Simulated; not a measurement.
Theory: DFT PBE, scalar-relativistic, plane waves, PAW. Settings: cutoff 420 eV, Γ-centred meshes spaced at most about 0.3 Å⁻¹, and about 0.25 Å⁻¹ or finer for metals (2π included), Gaussian smearing. Spin is collinear.

These are static total energies at zero pressure.

Compare these two cells of MnAlC4N4, each relaxed at this level.

1. (parallel moments up to 2.6 μB)

Space group P-43m (No. 215). a = 5.768 Å, b = 5.768 Å, c = 5.768 Å, α = 90.00°, β = 90.00°, γ = 90.00°
```
atom  site  symmetry       x       y       z
  Al    1b      -43m  0.5000  0.5000  0.5000
  Mn    1a      -43m  0.0000  0.0000  0.0000
   C    4e       .3m  0.1975  0.1975  0.1975
   N    4e       .3m  0.3157  0.3157  0.3157
```

2. (parallel moments up to 2.3 μB)

Space group P4/mmm (No. 123). a = 7.187 Å, b = 7.187 Å, c = 3.365 Å, α = 90.00°, β = 90.00°, γ = 90.00°
```
atom  site  symmetry       x       y       z
  Al    1a     4/mmm  0.0000  0.0000  0.0000
  Mn    1c     4/mmm  0.5000  0.5000  0.0000
   C    4j      m.2m  0.1970  0.8030  0.0000
   N    4j      m.2m  0.3121  0.6879  0.0000
```

Question: Which form is favoured at zero pressure, and by what margin per atom?

Answer: Cell 1 is lower, by 193 meV/atom. Cell 1 has space group P-43m (No. 215), 19.2 Å³/atom and no gap on its mesh; cell 2 has space group P4/mmm (No. 123), 17.4 Å³/atom and no gap. The shortest distance is 1.18 Å (C–N) in cell 1 and 1.17 Å (C–N) in cell 2. The lower one is the more open, so pressure narrows the difference. Even the lower one lies +0.12 eV/atom against the reference forms of the elements (uncorrected), a margin that errors in the energy of the gaseous reference can exceed. In cell 1, around Al lie 4 N at 1.84 Å; Mn has 4 C at 1.97 Å; C is surrounded by 1 N at 1.18 Å and 1 Mn at 1.97 Å; around N lie 1 C at 1.18 Å and 1 Al at 1.84 Å. In cell 2, Al is surrounded by 4 C at 2.00 Å; around Mn lie 4 N at 1.91 Å; around C lie 1 N at 1.17 Å and 1 Al at 2.00 Å; around N lie 1 C at 1.17 Å and 1 Mn at 1.91 Å. Both come from invented guesses.

In such compounds of Mn a zero gap at this level may well be an artefact, since no Hubbard U is applied. Another magnetic order may lie lower. Cells relaxed within their symmetry can be saddle points.
